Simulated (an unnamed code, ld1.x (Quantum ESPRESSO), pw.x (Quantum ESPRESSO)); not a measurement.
From atom to crystal: TM potential for Nb

niobium, norm-conserving Troullier–Martins (Kleinman–Bylander form), made with ld1.x (Quantum ESPRESSO) 7.5 (PBE, scalar-relativistic). Core [Kr], reference 4d4 5s1 5p0. Waves: 5p (bound, empty): rc 4.20 bohr; 4d (bound): rc 1.60 bohr; 5s (bound): rc 3.30 bohr. Local part: the s channel. Core correction: a·sin(br)/r model core, default radius (core density twice the valence density).

Atomic tests: cutoffs needed: 40 Ry and 50 Ry (the cutoffs (Ry, on a coarse ladder) from which the occupation-weighted sum of valence levels, in a spherical-Bessel basis at the reference potential, stays within 10 and 1 mRy of its value at 400 Ry); ghost test: no extra level below or beside the all-electron valence levels (p, d, s, f tested) (spherical-Bessel basis up to 400 Ry, 20 bohr box); configuration tests: 2 of 7 tests not solved or not reliable.

Crystal test: diamond Nb in pw.x 7.5, no spin, 8³ k-points, Fermi–Dirac smearing 0.01 Ry, cutoffs 60/240 Ry. The reference is all-electron LAPW (unnamed code) with the same functional, mesh and smearing; V0 and B0 come from Birch–Murnaghan fits to the pressures at five volumes. Errors are pseudo minus all-electron; Δ is the rms difference of the E(V) curves that follow from these fits, minima aligned, over ±6 % about the mean V0. Mesh and smearing are coarse, so the numbers serve the comparison and aren't converged zero-temperature values; the lattice is a test structure that the element need not adopt.

```
V (Å³/atom)  P all-electron (GPa)  P pseudo (GPa)
     24.643                  3.74            6.91
     25.291                  1.78            4.78
     25.940                  0.06            2.89
     26.588                 -1.47            1.21
     27.237                 -2.80           -0.28
```

All-electron: a0 = 5.922 Å (V0 = 25.96 Å³/atom), B0 = 64.5 GPa.

Pseudopotential: mean pressure error (GPa): +2.84; a0 (Å): 6.008; a0 error (%): +1.45; B0 error (%): -6.7; Δ (meV/atom): 15.5. The largest radius (4.20 bohr) exceeds half the bond length (2.42 bohr), so the spheres overlap, which is one possible source of error among others. This is a poor potential for the solid. Atomic configuration tests: 2 of 7 tests not solved or not reliable.

Task: At the middle volume, how do free energy and pressure move when the wave cutoff is lowered (ecutrho kept at four times it)?

Result:

```
cutoff (Ry)  shift of F (meV/atom)  shift of P (GPa)
         27                 +919.7            -19.36
         36                 +121.8             -3.89
         48                   +5.4             -0.30
```

Input at the middle volume:

```
&control
  calculation='scf', prefix='x', pseudo_dir='./', outdir='./tmp', tstress=.true., disk_io='none'
/
&system
  ibrav=0, nat=2, ntyp=1, ecutwfc=60, ecutrho=240, nbnd=12,
  occupations='smearing', smearing='fd', degauss=0.01
/
&electrons
  conv_thr=1e-09, mixing_beta=0.4, electron_maxstep=70
/
ATOMIC_SPECIES
Nb 1.0 Nb.UPF
CELL_PARAMETERS angstrom
  0.00000000 2.96021547 2.96021547
  2.96021547 0.00000000 2.96021547
  2.96021547 2.96021547 0.00000000
ATOMIC_POSITIONS crystal
Nb 0.0000 0.0000 0.0000
Nb 0.2500 0.2500 0.2500
K_POINTS automatic
8 8 8 0 0 0
```

```bash
pw.x < Nb.scf.in > Nb.scf.out
```

Lines of the output:

```
Message from routine setup:
     using ibrav=0 with symmetry is DISCOURAGED, use correct ibrav instead
     lattice parameter (alat)  =       7.9111  a.u.
     unit-cell volume          =     350.1036 (a.u.)^3
     number of electrons       =        10.00
     number of Kohn-Sham states=           12
     kinetic-energy cutoff     =      60.0000  Ry
     charge density cutoff     =     240.0000  Ry
     scf convergence threshold =      1.0E-09
     Exchange-correlation= PBE
     number of k points=    29  Fermi-Dirac smearing, width (Ry)=  0.0100
     iteration #  1     ecut=    60.00 Ry     beta= 0.40
     total energy              =     -34.53385455 Ry
     estimated scf accuracy    <       0.02930782 Ry
     iteration #  2     ecut=    60.00 Ry     beta= 0.40
     total energy              =     -34.53565759 Ry
     estimated scf accuracy    <       0.00541372 Ry
     iteration #  3     ecut=    60.00 Ry     beta= 0.40
     total energy              =     -34.53580538 Ry
     estimated scf accuracy    <       0.00093945 Ry
     iteration #  4     ecut=    60.00 Ry     beta= 0.40
     total energy              =     -34.53589051 Ry
     estimated scf accuracy    <       0.00000473 Ry
     iteration #  5     ecut=    60.00 Ry     beta= 0.40
     total energy              =     -34.53589411 Ry
     estimated scf accuracy    <       0.00000547 Ry
     iteration #  6     ecut=    60.00 Ry     beta= 0.40
     total energy              =     -34.53589610 Ry
     estimated scf accuracy    <       0.00000064 Ry
     iteration #  7     ecut=    60.00 Ry     beta= 0.40
     total energy              =     -34.53589600 Ry
     estimated scf accuracy    <       0.00000102 Ry
     iteration #  8     ecut=    60.00 Ry     beta= 0.40
     total energy              =     -34.53589573 Ry
     estimated scf accuracy    <       0.00000066 Ry
     iteration #  9     ecut=    60.00 Ry     beta= 0.40
     total energy              =     -34.53589575 Ry
     estimated scf accuracy    <       0.00000006 Ry
     iteration # 10     ecut=    60.00 Ry     beta= 0.40
     the Fermi energy is     6.6434 ev
!    total energy              =     -34.53589577 Ry
     estimated scf accuracy    <          4.4E-10 Ry
     smearing contrib. (-TS)   =      -0.01661301 Ry
     The total energy is F=E-TS. E is the sum of the following terms:
     one-electron contribution =       9.95425222 Ry
     hartree contribution      =       1.94659211 Ry
     xc contribution           =     -22.34611293 Ry
     ewald contribution        =     -24.07401416 Ry
     convergence has been achieved in  10 iterations
          total   stress  (Ry/bohr**3)                   (kbar)     P=       28.90
     Message from routine punch:
     Nothing written, as per user request (disk_io='none')
```

The run at the middle volume (29 k-points, 10 iterations) took about 14 s on one core of a shared host (Neoverse-V1, 32 threads, 247 GiB, load 9).
